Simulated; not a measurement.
Relaxed sheet of EuF2:

```yaml
crystal:
  lattice:
    - [3.91323, 0.00000, 0.00000]
    - [-1.95661, 3.38895, 0.00000]
    - [0.00000, 0.00000, 32.00000]
  periodic: [true, true, false]
  atoms:
    - { symbol: Eu, position: [0.00000, 0.00000, 0.50000] }
    - { symbol: F, position: [0.33333, 0.66667, 0.53095] }
    - { symbol: F, position: [0.66667, 0.33333, 0.46905] }
```

Level of theory: DFT PBE+U+D3(BJ), scalar-relativistic, plane waves, PAW. Settings: cutoff 420 eV, Γ-centred mesh 9×9×1 on the computed 3-atom cell, Gaussian smearing of 0.02 eV; U_eff Eu 6.00 eV on the f shells (Löwdin-orthogonalised atomic orbitals); collinear spin with starting moments 7.4 0.0 0.0 μB. No periodic images along c.

Atoms relax at each strain; gaps are the least on the k mesh and, where one was run, the band path; stress is positive in compression. Unstrained, the thickness is 1.981 Å; its gap was read on the k mesh alone and doesn't compare with the rows, so it is left out.

Problem. How does it respond to strain along x (y held)?

Solution. 
| strain (%) | ΔE (meV/cell) | σxx (N/m) | σyy (N/m) | gap | thickness (Å) |
| --- | --- | --- | --- | --- | --- |
| -2 | 6.9 | 0.85 | 0.24 | 2.69 eV | 2.028 |
| +2 | 6.3 | -0.76 | -0.18 | 2.65 eV | 1.934 |
| +5 | 39.4 | -1.87 | -0.50 | 2.63 eV | 1.872 |

The state reached may not be the lowest one. Spin-orbit coupling is left out, which matters for the bands of heavy elements. The sheet is a generated trial structure of the 1T type, which may not exist.

The stresses at ±2 % give C11 = 40 N/m along the strain and C12 = 10 N/m across it. The energy's curvature, (ΔE₊ + ΔE₋)/(ε²·A) with A = 13.26 Å², gives 40 N/m for C11.

Wall time of the runs with 3 atoms in the input, where recorded: PBE+U+D3(BJ) cell relaxation, 54 s; PBE+U+D3(BJ) relaxation (3 runs), 2.7 to 3 min each. They ran on 4 threads of Intel Xeon at 2.5 GHz (Skylake/Cascade Lake). Launch command: `dft run input.yaml --threads 4 --pin off --max-ram 10240MiB --backend cpu --events-out ev --progress --plain --runs-dir out`. This isn't a like-for-like benchmark. The hosts were shared, and the program was a development build.
